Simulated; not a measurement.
The calculation used an electronic-structure code, DFT PBE, scalar-relativistic, plane waves, PAW. All cells share a 420 eV cutoff and Γ-centred k meshes spaced about 0.3 Å⁻¹ or finer (0.25 for metals, 2π included). No spin polarisation.

Temperature and zero-point effects are left out.

Two forms of Hg₃TeP₃ were relaxed alike.

A.

```
CELL_PARAMETERS angstrom
6.92331 0.00000 0.00000
0.00000 3.31200 0.00000
-0.62177 0.00000 7.90908
ATOMIC_POSITIONS crystal
Hg 0.43893 0.00000 0.40574
Hg 0.23597 0.50000 0.63255
Hg 0.87731 0.50000 0.09242
Te 0.83860 0.50000 0.44530
P 0.65109 0.00000 0.89984
P 0.21622 0.50000 0.95981
P 0.40853 0.00000 0.06034
```

B.

```
CELL_PARAMETERS angstrom
5.73495 0.00000 0.00000
-2.86748 4.96662 0.00000
0.00000 0.00000 7.23494
ATOMIC_POSITIONS crystal
Hg 0.50005 0.49995 0.32701
Hg 0.50005 0.00010 0.32701
Hg 0.99990 0.49995 0.32701
Te 0.00000 0.00000 0.60028
P 0.20666 0.79334 0.91029
P 0.20666 0.41332 0.91029
P 0.58668 0.79334 0.91029
```

**Question.** Which form is favoured at zero pressure, and by what margin per atom?

**Answer.** A is lower, by 174 meV/atom. A has space group Pm (No. 6), 25.9 Å³/atom and no gap on its mesh; B has space group P3m1 (No. 156), 29.4 Å³/atom and no gap. The shortest distance is 2.19 Å (P–P) in A and 2.18 Å (P–P) in B. A holds P–P chains (shortest 2.19 Å); B holds P–P units of three or more atoms (shortest 2.18 Å). The denser one is the lower, and pressure would at first widen the difference. Even the lower one lies +0.09 eV/atom against the reference forms of the elements (uncorrected), so neither is stable at this level. In A, Hg on its first site is surrounded by 1 P at 2.73 Å, 2 Hg at 2.89 Å, 2 Te at 3.22 Å and 2 Hg at 3.31 Å; Te is surrounded by 1 Hg at 2.83 Å, 1 Hg at 3.02 Å, 2 Hg at 3.22 Å and 2 Te at 3.31 Å; P on its first site has 1 P at 2.19 Å and 2 Hg at 2.67 Å; 4 more sites not described. In B, Hg has 4 Hg at 2.87 Å, 2 P at 3.37 Å and 2 Te at 3.48 Å; Te is surrounded by 3 P at 3.04 Å and 6 Hg at 3.48 Å; around P lie 2 P at 2.18 Å, 1 Te at 3.04 Å and 2 Hg at 3.37 Å. Both come from trial cells of a structure search.

No dispersion correction is applied, so the spacing and binding between layers, chains or molecules are poorly described (P3m1), and this can change margins and order among such cells. Spin–orbit coupling, which can matter for Hg and Te, is left out. In Pm, P3m1 an odd number of electrons in the primitive cell allows no gap without spin; a larger cell or a magnetic state could open one. Cells relaxed within their symmetry can be saddle points.

Run times: of two of the runs behind this (PBE cell relaxation; inputs of 7 atoms), the shorter needed 3.1 min of wall time and the longer 11 min, on one thread of Intel Xeon Platinum 8259CL (Skylake/Cascade Lake). Launch command: `dft run input.yaml --threads 1 --pin off --max-ram 2560MiB --backend cpu --events-out ev --progress --plain --runs-dir out`. The hosts were shared, and the program was a development build.
